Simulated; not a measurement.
A relaxed cell of Co3W2 is given with its symmetry left out. The cell was found from a structure generator's guess, not taken from experiment.

All numbers below come from an electronic-structure code, DFT PBE, scalar-relativistic, plane waves, PAW. Cutoff 420 eV, Γ-centred mesh, Gaussian smearing, collinear spin.

```
Co W
1.0
     2.08029    1.20106    4.27058
    -2.08029    1.20106    4.27058
     0.00000   -2.40212    4.27058
Co W
3 2
Cartesian
  0.0000 0.0000 0.0000
  0.0000 0.0000 5.1911
  0.0000 0.0000 7.6206
  0.0000 0.0000 2.7171
  0.0000 0.0000 10.0947
```

The zero of energy is the elements' standard structures at the same level; no fitted shifts are applied.

**Question.** What space group does it have?

**Answer.** R-3m (No. 166), with Co and W ordered on bcc sites. Conventional cell: a = 4.161 Å, c = 12.812 Å. Co on a site of symmetry -3m is surrounded by 6 Co at 2.57 Å and 8 W at 2.72–2.86 Å; Co on a site of symmetry 3m has 4 Co at 2.43–2.57 Å, 4 W at 2.47–2.48 Å, 3 W at 3.00 Å and 3 Co at 3.03 Å; around W lie 4 Co at 2.47–2.48 Å, 3 W at 2.67 Å and 7 Co at 2.72–3.00 Å.

**Question.** What is its formation energy per atom?

**Answer.** +0.21 eV/atom. It can't be a ground state, since the elements alone are lower.

**Question.** Is it a metal?

**Answer.** Yes, bands cross the Fermi level on the 12×12×12 mesh.

**Question.** Which magnetic moments does it keep?

**Answer.** 0.06 μB per atom net, the space between the atoms included; by site: Co -0.8, 0.5 (×2) μB.

The last run used collinear spin, a 12×12×12 mesh for its 5-atom cell and Gaussian smearing of 0.10 eV. Spin–orbit coupling, which can matter for W, is left out. The magnetic state reached may not be the lowest. A structure relaxed within its symmetry needn't be a true minimum.

Wall times with 5 atoms in the input, where recorded: PBE single point, 6.5 s; PBE cell relaxation (2 runs), 34 s to 1.8 min each. They ran on 4 threads of Arm Neoverse V1. Launch command: `dft run input.yaml --threads 4 --pin off --max-ram 8192MiB --backend cpu --events-out ev --progress --plain --runs-dir out`. Each time covers all that its run computed. The hosts were shared with other jobs. The program was a development build.
